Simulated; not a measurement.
Guessed and relaxed cells of DyAs4Os

The cell of DyAs4Os is invented: species swapped into a database cell of NbVH4 (P4/mmm, No. 123), with Dy on the Nb sites, Os on the V sites and As on the H sites. Its size is a rough estimate.

start.cif

```cif
data_structure
_symmetry_space_group_name_H-M 'P4/mmm'
_symmetry_Int_Tables_number 123
_cell_length_a 4.2712
_cell_length_b 4.2712
_cell_length_c 6.0404
_cell_angle_alpha 90.000
_cell_angle_beta 90.000
_cell_angle_gamma 90.000
_cell_volume 110.20
loop_
_atom_site_label
_atom_site_type_symbol
_atom_site_symmetry_multiplicity
_atom_site_Wyckoff_symbol
_atom_site_fract_x
_atom_site_fract_y
_atom_site_fract_z
_atom_site_occupancy
Dy1 Dy 1 a 0.00000 0.00000 0.00000 1
As1 As 4 i 0.50000 0.00000 0.72658 1
Os1 Os 1 d 0.50000 0.50000 0.50000 1
```

All numbers below come from an electronic-structure code, DFT PBE, scalar-relativistic, plane waves, PAW, and for the lanthanide a 4f-in-core norm-conserving potential. Cutoff 630 eV, Gaussian smearing, Γ-centred meshes. Cell and atoms relax first on a coarse mesh, the cell is then made exact in the group found at 0.06 to 0.08 Å, and last on a converged mesh; the steps can't lower the symmetry of their start. No spin polarisation.

end.cif

```cif
data_structure
_symmetry_space_group_name_H-M 'P4/mmm'
_symmetry_Int_Tables_number 123
_cell_length_a 4.0929
_cell_length_b 4.0929
_cell_length_c 7.5522
_cell_angle_alpha 90.000
_cell_angle_beta 90.000
_cell_angle_gamma 90.000
_cell_volume 126.51
loop_
_atom_site_label
_atom_site_type_symbol
_atom_site_symmetry_multiplicity
_atom_site_Wyckoff_symbol
_atom_site_fract_x
_atom_site_fract_y
_atom_site_fract_z
_atom_site_occupancy
Dy1 Dy 1 a 0.00000 0.00000 0.00000 1
As1 As 4 i 0.50000 0.00000 0.70956 1
Os1 Os 1 d 0.50000 0.50000 0.50000 1
```

The symmetry stays P4/mmm (No. 123). The volume per atom grows by 14.8 %, from 18.4 to 21.1 Å³. The shortest distance goes from 2.54 Å (As–Os) to 2.59 Å (As–Os). The ratio c/a of the conventional cell changes by a factor of 1.30.

For DyAs4Os, the volume per atom is 21.09 Å³. The density is 8.56 g/cm³, the energy over the elements is −0.29 eV/atom and the gap on the 8×8×4 mesh of the 6-atom cell is 0 eV (a metal).

Energies over the elements count from the elements' standard structures at the same level, with no fitted energy shifts. Whether it is stable depends on the other phases of the system, which aren't compared here.

The last run used Gaussian smearing of 0.10 eV. These runs have no spin–orbit coupling, which can matter for Os. The reference form of As is held partly by dispersion forces, which this level lacks. Trial moments died out on the coarse mesh, so the last step has no spin; another magnetic start might hold. A structure relaxed within its symmetry needn't be a true minimum.

The lanthanide is trivalent by construction, without f bands, f moments or other valences. The reference runs of the other elements, and any phases without the lanthanide, used 420 eV, which shifts energies against them by under 10 meV/atom. The lanthanide's reference is the lowest of its hcp, dhcp and fcc cells.

Wall times with 6 atoms in the input, where recorded: PBE single point, 29 s; PBE cell relaxation (2 runs), 66 s to 2.2 min each. They ran on one thread of Arm Neoverse V2. Launch command: `dft run input.yaml --threads 1 --pin off --max-ram 2816MiB --backend cpu --events-out ev --progress --plain --runs-dir out`. This isn't a like-for-like benchmark. The hosts were shared, and the program was a development build.
